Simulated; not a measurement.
# perovskite-structured BaCeO₃

The computed numbers are results of PBE with spin–orbit coupling (two-component spinors) in a plane-wave PAW code at 420 eV, 6×6×6 k-mesh, Gaussian smearing of 0.05 eV; PAW files: the program's generated set soft_2.

```xyz
5
Lattice="4.4680 0.0000 0.0000 0.0000 4.4680 0.0000 0.0000 0.0000 4.4680" Properties=species:S:1:pos:R:3 pbc="T T T"
Ba    0.0000    0.0000    0.0000
Ce    2.2340    2.2340    2.2340
O     0.0000    2.2340    2.2340
O     2.2340    2.2340    0.0000
O     2.2340    0.0000    2.2340
```

The compound is reported in the structure type of the start. The ideal cubic cell shuts out tilts of the octahedra, which such structures often take.

The cell is relaxed to zero pressure at this level.

Path: Γ–X–M–Γ–R–X | R–M, with Γ = (0.000, 0.000, 0.000), X = (0.000, 0.500, 0.000), M = (0.500, 0.500, 0.000), R = (0.500, 0.500, 0.500) in reciprocal vectors of the calculation's cell.

Problem. Is it a metal or an insulator, and if it has a gap, where are the band edges on this path?

Solution. An insulator with a gap of 2.02 eV on the path, the valence band topping at Γ and the conduction band bottoming at R; the smallest direct gap is 2.16 eV.

Bands as a text map, energy in eV from the Fermi level (dashes), each leg drawn with the same width:
```
  2.86 |***                          ***                              
  2.57 |************               *****                 **           
  2.29 |  ** ************************   **             ****        ***
  2.00 |    ***       **        ***      ***         ***         **   
  1.71 |********************************** ***     ********    *******
  1.43 |    ************************     *****************************
  1.14 |**************************************************************
  0.86 |                                                              
  0.57 |                                                              
  0.29 |                                                              
  0.00 |--------------------------------------------------------------
 -0.29 |                                                              
 -0.57 |                                                              
 -0.86 |                                                              
 -1.14 |**************           ********                **           
 -1.43 |**  ********  ***********  *  *  *     ****     **************
 -1.71 |  **        **  ***   *** * ** ****  **   ***  **    ***  *   
 -2.00 |    *         **         ***     ****       ****        **    
 -2.29 |**** *      **     ******************        ****       * ****
 -2.57 |*********  * ******* ************ *  *      * ****     *      
 -2.86 |     ********** *       ****    ** *  ** *** *  *** ***       
 -3.14 |      *    *   ********** *      ** *   *   * **** *        **
 -3.43 |       *    *     *****           ****     ******     ********
 -3.71 |        **   **        * *         ********** **   *******    
 -4.00 |          ********    ***             *   *********  ****     
 -4.29 |                *******                *****       ***********
 -4.57 |                   **                                       **
 -4.86 |                                                              
        Γ         X         M         Γ         R         XR         M
```

Within 0.6 eV of the edges the projected states are 77 % O 2p at the top of the valence band and 96 % Ce 4f at the bottom of the conduction band. The gap runs from the anion's p states to empty Ce levels; semilocal functionals put empty 4f levels too low, so the gap to them is too small.

Cost: 44 s on 4 threads of Intel(R) Xeon(R) Platinum 8175M CPU @ 2.50GHz (Skylake/Cascade Lake) (shared host), peak memory 1.2 GiB.

